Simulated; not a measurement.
An input:

```yaml
crystal:
  lattice:
    - [-1.5041821828, 1.5041821828, 1.5041821828]
    - [1.5041821828, -1.5041821828, 1.5041821828]
    - [1.5041821828, 1.5041821828, -1.5041821828]
  atoms:
    - { symbol: Si, position: [0.0, 0.0, 0.0] }
hamiltonian:
  xc: rpbe
  pseudopotentials:
    kind: paw
    paw:
      Si: "pseudopotentials/Si.paw"
basis:
  ecutwfc: 420
  fft_grid_basis: typed
kpoints:
  mp_grid: { grid: [16, 16, 16], shift: [0, 0, 0] }
magnetization:
  spin_polarized: false
scf:
  occupations: { method: fermi_dirac, width: 0.1 }
  lower_state_search: "off"
output:
  stress: true
```

and its output:

```
Engine: dft, x86_64-unknown-linux-gnu
Pseudopotentials: kind: paw
Pseudopotential: Si, paw, valence charge 4, recommended cutoff 420 eV (normal) 
Functional definition: RPBE
  parameter kappa = 0.804
  parameter beta = 0.06672455060314922
  exchange = rpbe_x(kappa = kappa, mu = beta*pi^2/3)
  correlation = pbe_c(beta = beta)
Crystal: 1 atoms, lattice volume = 13.613 Å³
Basis set: ecut = 420 eV, 249 PW (Γ)
Bands: 6, of which v1, the nominal top of the filled ones, is band 2 counted from 1 (1 counted from 0)
Symmetry: 48 space group operations
Space group: Im-3m (ITA 229), of the structure as read, at distance tolerance 2.4e-5 Å
k-points: 145 of 4096
Non-local potential: Si, projectors of the file, l = 0: 2, l = 1: 2, l = 2: 2
PAW form: soft (Blöchl's): semilocal exchange-correlation on the pseudo side does not see the compensation charge
PAW frozen core: Si, regenerated for the run's functional, and the local potential with it (the file was generated under x = pbe(κ = 0.804, μ = 0.2195149727645171), c = pbe(β = 0.06672455060314922))
PAW one-centre angular grid: Si, 110 points (default); XC on 64 Gauss nodes
Initial density: superposition of atomic densities (neutral atoms: chi_scale 0, normalization atom), corrected by the library's trained network
Initial wavefunctions: pseudopotential atomic-orbital guess
Functional: x = rpbe, c = pbe(β = 0.06672455060314922)
SCF iter   1: F=—  HF=-638.322859 eV  |F-HF|=—  |Δ(HF+E_count)|=         —  Δρ=3.42e-3  dr2=1.33e-3  ethr=1.77e-3  ⟨swp⟩=5.0  Hψ=8245  notcnv=0
SCF iter   2: F=—  HF=-638.322621 eV  |F-HF|=—  |Δ(HF+E_count)|=   2.38e-4  Δρ=1.57e-3  dr2=2.64e-4  ethr=3.33e-5  ⟨swp⟩=1.0  Hψ=2037  notcnv=0
SCF iter   3: F=—  HF=-638.322584 eV  |F-HF|=—  |Δ(HF+E_count)|=   3.68e-5  Δρ=7.26e-5  dr2=2.73e-7  ethr=6.60e-6  ⟨swp⟩=2.0  Hψ=1140  notcnv=0
SCF iter   4: F=—  HF=-638.322585 eV  |F-HF|=—  |Δ(HF+E_count)|=   2.99e-7  Δρ=1.38e-5  dr2=1.63e-8  ethr=6.82e-9  ⟨swp⟩=2.3  Hψ=1148  notcnv=0
iter 5 did not close the SCF: its close was put off for the readings that it lacked (scf_convergence_deferred on its scf_iter line)
SCF iter   5: F=-638.322585 eV  HF=-638.322585 eV  |F-HF|=2.65e-11  |Δ(HF+E_count)|=  4.78e-10  Δρ=1.26e-6  dr2=1.37e-10  ethr=4.07e-10  ⟨swp⟩=2.0  Hψ=1119  notcnv=0
SCF iter   6: F=-638.322585 eV  HF=-638.322585 eV  |F-HF|=1.14e-13  |Δ(HF+E_count)|=  1.89e-11  Δρ=7.41e-8  dr2=4.92e-13  ethr=3.42e-12  ⟨swp⟩=1.0  Hψ=2341  notcnv=0
SCF 1 converged in 6 iterations: F = -638.322585 eV  dr2 = 4.92e-13
SCF converged after 6 iterations
Free energy (F): -638.322585 eV
Harris-Foulkes:  -638.322585 eV  (|F-HF|=1.14e-13)
Internal energy: -638.305261 eV  (E = F + TS)
E sigma→0 (E₀):  -638.313923 eV
Entropy (-TS):   -0.017324 eV (-17.324 meV/atom)
Fermi energy:    11.545411 eV
--- Per-component energies (eV) ---
  E_band       = 23.018330
  E_kinetic    = 42.260581
  E_local      = 5.345522  (includes V_loc(G=0)·N_el)
  E_nonlocal   = 24.946371
  E_hartree    = 0.284182
  E_xc         = -56.594879
  E_vxc        = -48.416535  (∫ρ·V_xc dr)
  E_paw        = -515.168475  (= ΣΔE_a)
  E_vpaw       = -1.685980  (= ΣTr[D̂ρ^β])
  E_aug_tail   = 0.000007  (compensation charges beyond the density's cutoff)
  E_ewald      = -139.354586
  E_core_change = -0.023983  (= ΣΔE_core)
  E_smearing   = -0.017324  (= −TS)
  E_closure    = 0.000000  (closes the sum)
  Σ components = -638.322585   (vs F -638.322585, Δ=0.00e0)
--- Stress (GPa, compression-positive) ---
        9.415852      -0.000000       0.000000
       -0.000000       9.415852      -0.000000
       -0.000000      -0.000000       9.415852
  P = ⅓ Tr σ = 9.4159 GPa (94.159 kbar)
```

Timing: the RPBE equation of state behind this took 0.39 s on 2 threads of AMD EPYC 9R45 (Zen 5). The host was shared with other jobs. The program was a development build.
